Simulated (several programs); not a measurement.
## What each method gives for CdO (honeycomb monolayer)

A free-standing honeycomb monolayer of CdO, relaxed with r2SCAN in the unnamed code, was computed with several methods. The sheet's in-plane cell has a = 3.633 Å, b = 3.633 Å (γ = 120.0°), and its outermost atoms lie 0.00 Å apart along the normal. Around Cd lie 3 O at 2.10 Å; around O lie 3 Cd at 2.10 Å. Note: simulated data, non-magnetic, for a generated structure that need not be the stable one.

```
CELL_PARAMETERS angstrom
3.63261 0.00000 0.00000
-1.81630 3.14593 0.00000
0.00000 0.00000 24.60000
ATOMIC_POSITIONS crystal
Cd 0.33333 0.66667 0.33333
O 0.66667 0.33333 0.33333
```
Periodic in the plane only; c spans the vacuum.

Gaps and times are for a single point on this cell. Times are rough, from shared hosts (AMD EPYC 7R13 Processor; Intel Xeon 6975P-C; NVIDIA H100 80GB HBM3), and each method has its own mesh and cell size. PM6 (MOPAC), PM7 (MOPAC), GFN1-xTB (tblite), GFN2-xTB (tblite) treat a cluster of cells at its zone centre, which samples few k points: where these miss a band edge, the gap comes out too large for that reason alone. Gaps from k meshes are read at a limited set of points (mesh, symmetry points, PBE's band edges), so each method's own least gap may be somewhat smaller. xTB and the PM methods were fitted mostly to molecules, and can miss a solid's gap by electronvolts. Minimal bases can be far off for gaps. Times of the plane-wave ladder aren't listed, since it ran on unlike processors and cards. GLLB-SC's gap includes the derivative discontinuity. d marks a direct gap, i an indirect one (no mark: not told apart).

```tsv
method	kind	gap (eV)	atoms computed	processor time
PM6 (MOPAC)	semi-empirical	2.78	cluster	–
PM7 (MOPAC)	semi-empirical	8.61	cluster	–
GFN1-xTB (tblite)	tight binding	0.52	cluster	–
GFN2-xTB (tblite)	tight binding	0.51	cluster	–
light PBE (260 eV and a coarse mesh)	light plane-wave	0.80 d	2	1.5 s
PBE/single zeta (GPAW)	small basis	0.87 d	2	–
PBE	semilocal	0.79 d	2	–
LDA	semilocal	0.73 d	2	–
r2SCAN	semilocal	1.13 d	2	–
GLLB-SC (GPAW)	model potential	2.26	2	–
PBE+SOC	semilocal	0.75 d	2	–
Hartree-Fock	exact exchange	8.71 d	2	–
LC-ωPBE	hybrid	7.31 d	2	–
PBE0	hybrid	2.76 d	2	–
HSE06	hybrid	2.06 d	2	–
HSE06+SOC	hybrid	2.02 d	2	–
```

Against HSE06 (2.06 eV) and with closed or daggered gaps left aside, the nearest gap at the points sampled is that of HSE06+SOC (-0.04 eV) and the farthest that of Hartree-Fock (+6.65 eV). HSE06 is only a yardstick of convenience, and nearness to it can be luck.

Only the rows marked +SOC include spin-orbit coupling.
